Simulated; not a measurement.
# NiSb: the cost of one run

Computed, not measured: unnamed code, DFT, PBE, with U_eff = 1.99 eV on Ni d, collinear spin, plane waves, PAW.

### Step 1. The system as given

It takes space group Fm-3m (No. 225, cubic). The conventional cell has a = 5.497 Å, b = 5.497 Å, c = 5.497 Å, α = 90.00°, β = 90.00°, γ = 90.00°. Ni (site symmetry m-3m) has 6 Sb at 2.75 Å as nearest neighbours. Sb (site symmetry m-3m) has 6 Ni at 2.75 Å as nearest neighbours.

Symmetry-reduced, conventional setting; the input below types the cell that was run:

```cif
data_structure
_symmetry_space_group_name_H-M 'Fm-3m'
_symmetry_Int_Tables_number 225
_cell_length_a 5.4968
_cell_length_b 5.4968
_cell_length_c 5.4968
_cell_angle_alpha 90.000
_cell_angle_beta 90.000
_cell_angle_gamma 90.000
_cell_volume 166.09
loop_
_atom_site_label
_atom_site_type_symbol
_atom_site_symmetry_multiplicity
_atom_site_Wyckoff_symbol
_atom_site_fract_x
_atom_site_fract_y
_atom_site_fract_z
_atom_site_occupancy
Ni1 Ni 4 a 0.00000 0.00000 0.00000 1
Sb1 Sb 4 b 0.00000 0.50000 0.00000 1
```

The first density is read from a saved solution for the starting cell.

### Step 2. Relaxing

Contents of input.yaml:

```yaml
crystal:
  lattice:
    - [5.49680617, 2.74840308, 2.74840308]
    - [2.74840308, 5.49680617, 2.74840308]
    - [2.74840308, 2.74840308, 5.49680617]
  atoms:
    - { symbol: Ni, position: [0.0, 0.0, 0.0], spin: 3.0 }
    - { symbol: Ni, position: [0.5, 0.5, 0.5], spin: 3.0 }
    - { symbol: Sb, position: [0.25, 0.25, 0.25] }
    - { symbol: Sb, position: [0.75, 0.75, 0.75] }
kpoints:
  mp_grid: { grid: [6, 6, 6], shift: [0, 0, 0] }
magnetization:
  spin_polarized: true
scf:
  occupations: { method: fermi_dirac, width: 0.0251 }
  lower_state_search: "off"
hamiltonian:
  pseudopotentials: { kind: paw }
  xc: pbe
  hubbard:
    projectors: all-electron-ortho-atomic
    sites: [{ species: Ni, l: d, u_eff: 1.99 }]
basis:
  ecutwfc: 420
  fft_grid_basis: typed
relax:
  max_steps: 40
  cell: { p_target: 0.0 }
output:
  forces: true
  stress: true
  eigenvalues: true
  bader: true
  populations: true
  elf: true
  write_potential: true
  volumetric_format: npy
  dos:
    e_range: [-12, 8]
    de: 0.05
    projected: { site_lists: { Ni: [Ni], Sb: [Sb] } }
checkpoint:
  read: saved_state
```

Started as:

```console
> dft run input.yaml --threads 2 --pin off --max-ram 4096MiB --backend cpu --events-out ev --progress --plain --runs-dir out
```

Q: Estimate wall time and peak memory on 2 threads of Arm Neoverse V2, shared host.

About 1.7 min, with a peak of 0.64 GiB.
